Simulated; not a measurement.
Method: DFT PBE, scalar-relativistic, plane waves, PAW. Settings: cutoff 420 eV, Γ-centred meshes spaced at most about 0.3 Å⁻¹, and about 0.25 Å⁻¹ or finer for metals (2π included), Gaussian smearing. No spin polarisation.

These are static total energies at zero pressure.

Two relaxed structures of Zn3Se:

A.

```xyz
8
Lattice="4.9398 0.0000 0.0000 -2.4699 4.2780 0.0000 0.0000 0.0000 7.7083" Properties=species:S:1:pos:R:3 pbc="T T T"
Zn    0.0000    0.0000    1.9271
Zn    0.0000    0.0000    5.7812
Zn    0.0000    2.8520    4.5316
Zn    2.4699    1.4260    0.6774
Zn    0.0000    2.8520    7.0309
Zn    2.4699    1.4260    3.1767
Se    0.0000    2.8520    1.9271
Se    2.4699    1.4260    5.7812
```

B.

```xyz
8
Lattice="5.2823 0.0000 0.0000 0.0000 5.2823 0.0000 0.0000 0.0000 5.2823" Properties=species:S:1:pos:R:3 pbc="T T T"
Zn    0.0000    2.6412    1.3206
Zn    0.0000    2.6412    3.9617
Zn    1.3206    0.0000    2.6412
Zn    3.9617    0.0000    2.6412
Zn    2.6412    3.9617    0.0000
Zn    2.6412    1.3206    0.0000
Se    0.0000    0.0000    0.0000
Se    2.6412    2.6412    2.6412
```

**Question.** Which would you expect to be lower, and how large is the difference?

**Answer.** B is lower, by 79 meV/atom. A has the Na3As type, space group P6_3/mmc (No. 194), 20.4 Å³/atom and no gap on its mesh; B has space group Pm-3n (No. 223), 18.4 Å³/atom and no gap. Counting Zn atoms around Se (those within 1.25 times the shortest such distance or 1.15 times the sum of covalent radii; a plus sign parts nearer from farther groups; the shortest distance is added where it is long for a bond), A has Se 2+3+6 and B has Se 12 from 3.0 Å. The denser one is the lower, and pressure would at first widen the difference. Even the lower one lies +0.20 eV/atom against the reference forms of the elements (uncorrected), so neither is stable at this level. Both come from invented guesses. The lowest form computed isn't among them: it has space group Im-3m (No. 229), 19.9 Å³/atom and lies 74 meV/atom below the best shown.

Cells relaxed within their symmetry can be saddle points. Some types were kept out of the candidates beforehand, so the set may lack a known form.
